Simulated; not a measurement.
# TiGe₂ at a changed volume: ⁴⁷Ti nuclear quadrupole resonance

Cell: a COD entry, relaxed with PBE at fixed cell and then changed (volume scaled by 0.94, ions relaxed).

```cif
data_TiGe2
_symmetry_space_group_name_H-M 'Fddd:1'
_symmetry_Int_Tables_number 70
_cell_length_a 4.9273
_cell_length_b 8.4186
_cell_length_c 8.6831
_cell_angle_alpha 90.000
_cell_angle_beta 90.000
_cell_angle_gamma 90.000
loop_
_atom_site_label
_atom_site_type_symbol
_atom_site_symmetry_multiplicity
_atom_site_Wyckoff_symbol
_atom_site_fract_x
_atom_site_fract_y
_atom_site_fract_z
Ti Ti 8 a 0.0000 0.0000 0.0000
Ge Ge 16 g 0.5000 0.5000 0.6695
```

One atom of each set is listed; the run and its k-mesh use a cell of 6 atoms with edges of 6.05, 4.99, 4.88 Å.

Level of theory: DFT, PBE, plane waves and PAW, scalar-relativistic, 420 eV cutoff, Γ-centred 12×12×12 k-points, Fermi–Dirac smearing 0.05 eV.

⁴⁷Ti: I = 5/2, Q = 302.0 mb (year-2017 value). Static lattice, zero field.

(1) Predict the zero-field ⁴⁷Ti lines of each site.

(2) And for ⁴⁹Ti (I = 7/2, Q = 247.0 mb) on Ti?

Answers

(1) For I = 5/2 and η = 0 the lines are 3|C_Q|/20 and twice that; η pulls their ratio below 2.

| site | atoms | V_zz (10²¹ V/m²) | C_Q (MHz) | η | line frequencies (MHz) |
| --- | --- | --- | --- | --- | --- |
| Ti | 2 | -3.46 | -25.3 | 0.67 | 5.33, 7.05 |

(2) C_Q scales with Q to -20.7 MHz, with lines at 2.68, 2.97, 4.21, 5.65 MHz.

With no gap above 0.1 eV, as in a metal, the gradients can converge slowly in k. At this changed cell the PBE pressure is 12 GPa.

Time and hardware: the run behind this (6 atoms in its input) took 2.2 min of wall time on one thread of Intel Xeon Platinum 8488C (Sapphire Rapids), with a peak memory of 1.3 GiB. The command was `dft run input.yaml --threads 1 --pin off --max-ram 3072MiB --backend cpu --events-out ev --progress --plain --runs-dir out`. The host was shared, so the time is rough. The program was a development build.
